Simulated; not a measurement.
# IrO2, a known structure type with other elements, at an estimated volume

```yaml
crystal:
  lattice:
    - [4.57647, 0.00000, 0.00000]
    - [0.00000, 4.57647, 0.00000]
    - [0.00000, 0.00000, 3.00835]
  atoms:
    - { symbol: Ir, position: [0.00000, 0.00000, 0.00000] }
    - { symbol: Ir, position: [0.50000, 0.50000, 0.50000] }
    - { symbol: O, position: [0.30400, 0.30400, 0.00000] }
    - { symbol: O, position: [0.69600, 0.69600, 0.00000] }
    - { symbol: O, position: [0.80400, 0.19600, 0.50000] }
    - { symbol: O, position: [0.19600, 0.80400, 0.50000] }
```

The numbers come from plane-wave PAW DFT: LDA, with U_eff = 2.72 eV on Ir d (all-electron-ortho-atomic projectors), spin-orbit coupling, 420 eV, 4×4×6 Γ-centred k points, fermi-dirac occupations (width 0.1 eV). Nothing was relaxed.

The state carries no moments; the state need not be the lowest.

Forces: The largest is on O3 (and as large on other atoms): 0.25 eV/Å, components (-0.18, -0.18, 0.00). It makes 0° with the line to a nearest neighbour, Ir1 at 1.97 Å, pointing towards it.
Electronic structure: It is a metal, with about 2.8 states/eV a cell as the mean within 0.25 eV of the Fermi level, mostly Ir d (50 %) and O p (49 %).
Charges: Bader charges in e: Ir +1.75, O -0.88. In the mean Ir gives up most and O takes most.
Stress: The pressure is 0.4 GPa (compression positive), so with the atoms held at these fractions the cell is close to zero pressure. The principal stresses -6.8, -6.8, 14.7 GPa differ, so its shape would change too.

Origin: a known structure type with other elements, at an estimated volume, so it need not be a known compound. Caveats: started without moments under time reversal, so no moment could form; the k mesh is coarse if the cell is a metal.

Run time, from a saved density: 33 s on 2 threads of AMD EPYC 9R45 96-Core Processor (Zen 5), with other jobs on the host, peak memory 1 GiB. The time holds forces, stress, Bader, DOS, bands, ELF.
